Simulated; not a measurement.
Put Si3Bi2Te2 in P-6m2 (No. 187): Si on 2g and 1a; Bi on 2i; Te on 2h. The guess for Si3Bi2Te2 was proposed by analogy with related compounds.

These are results of DFT PBE, scalar-relativistic, plane waves, PAW, not measurements. Cutoff 420 eV, Γ-centred mesh, Gaussian smearing, no spin polarisation.

Energies over the elements count from the elements' standard structures at the same level, with no fitted energy shifts.

Question: Give the relaxed lattice parameters and positions.

Answer:

Space group P-6m2 (No. 187). a = 4.148 Å, b = 4.148 Å, c = 13.462 Å, α = 90.00°, β = 90.00°, γ = 120.00°
```json
{"atom": "Si", "site": "2g", "symmetry": "3m.", "x": "0.0000", "y": "0.0000", "z": "0.5859"}
{"atom": "Si", "site": "1a", "symmetry": "-6m2", "x": "0.0000", "y": "0.0000", "z": "0.0000"}
{"atom": "Bi", "site": "2i", "symmetry": "3m.", "x": "0.6667", "y": "0.3333", "z": "0.6849"}
{"atom": "Te", "site": "2h", "symmetry": "3m.", "x": "0.3333", "y": "0.6667", "z": "0.1283"}
```

Si on a site of symmetry 3m is surrounded by 1 Si at 2.31 Å and 3 Bi at 2.74 Å; Si on a site of symmetry -6m2 has 6 Te at 2.95 Å; Bi is surrounded by 3 Si at 2.74 Å and 3 Te at 3.47 Å; Te has 3 Si at 2.95 Å, 1 Te at 3.45 Å and 3 Bi at 3.47 Å. Another local minimum with the same sites may exist.

Question: Where does its energy lie, and is it a metal?

Answer: The energy over the elements is +0.30 eV/atom and the gap on the 12×12×4 mesh of the 7-atom cell is 0 eV (a metal). It can't be a ground state, since the elements alone are lower.

The last run used Gaussian smearing of 0.10 eV. These runs have no spin–orbit coupling, which can matter for Bi and Te. The reference form of Te is held partly by dispersion forces, which this level lacks. A structure relaxed within its symmetry needn't be a true minimum. Another cell of the same search, in P-3m1, lies 110 meV/atom lower, so this cell isn't the stable form at this level.

Cost: 3 of the runs behind this (PBE cell relaxation; inputs of 7 atoms) took 32 s to 4.3 min of wall time each, on one thread of Intel Xeon Platinum 8488C (Sapphire Rapids). Launch command: `dft run input.yaml --threads 1 --pin off --max-ram 2560MiB --backend cpu --events-out ev --progress --plain --runs-dir out`. The hosts were shared, and the program was a development build.
